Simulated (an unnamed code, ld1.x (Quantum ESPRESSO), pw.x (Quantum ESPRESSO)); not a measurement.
**tungsten: does the RRKJ potential hold in the solid?**

ld1.x (Quantum ESPRESSO) 7.5 input, shortened:

```
&input
   title='W', zed=74., rel=1, dft='PBE', iswitch=3,
   config='[Xe] 4f14 5d4 6s2 6p0'
 /
 &inputp
   pseudotype=2, tm=.false., rho0=0.01, lloc=1,
   nlcc=.true., rcore=2.20
 /
3
6S  1  0   2.00   0.00  2.95  2.95  0.0
5D  3  2   4.00   0.00  2.40  2.40  0.0
6P  2  1   0.00   0.00  2.85  2.85  0.0
 &test
   configts(1)='5d4 6s2 6p0'
 /
```

Crystal test: sc W in pw.x 7.5, no spin, 12³ k-points, Fermi–Dirac smearing 0.01 Ry, cutoffs 50/200 Ry. The reference is all-electron LAPW (unnamed code) with the same functional, mesh and smearing; V0 and B0 come from Birch–Murnaghan fits to the pressures at five volumes. Errors are pseudo minus all-electron; Δ is the rms difference of the E(V) curves that follow from these fits, minima aligned, over ±6 % about the mean V0. Mesh and smearing are coarse, so the numbers serve the comparison and aren't converged zero-temperature values; the lattice is a test structure that the element need not adopt.

All-electron: a0 = 2.638 Å (V0 = 18.36 Å³/atom), B0 = 216.4 GPa.

Task: How far does the potential miss the all-electron equation of state?

Result: mean pressure error (GPa): +24.60. The pressure does not cross zero within the volumes sampled, so no fit is given. The largest radius (2.95 bohr) exceeds half the bond length (2.50 bohr), so the spheres overlap, which is one possible source of error among others. This is a poor potential for the solid.

```csv
V (Å³/atom),P all-electron (GPa),P pseudo (GPa)
17.612,9.79,39.33
18.076,3.46,30.24
18.539,-2.09,22.25
19.002,-6.95,15.21
19.466,-11.21,9.00
```

Task: At the middle volume, how do free energy and pressure move when the wave cutoff is lowered (ecutrho kept at four times it)?

Result:

```json
{"cutoff (Ry)": "22", "shift of F (meV/atom)": "+216.1", "shift of P (GPa)": "-13.31"}
{"cutoff (Ry)": "30", "shift of F (meV/atom)": "+2.3", "shift of P (GPa)": "-0.10"}
{"cutoff (Ry)": "40", "shift of F (meV/atom)": "+0.3", "shift of P (GPa)": "+0.00"}
```

The run at the middle volume (84 k-points, 6 iterations) took about 3.9 s on one core of a shared host (Neoverse-V2, 96 threads, 371 GiB, load 61).
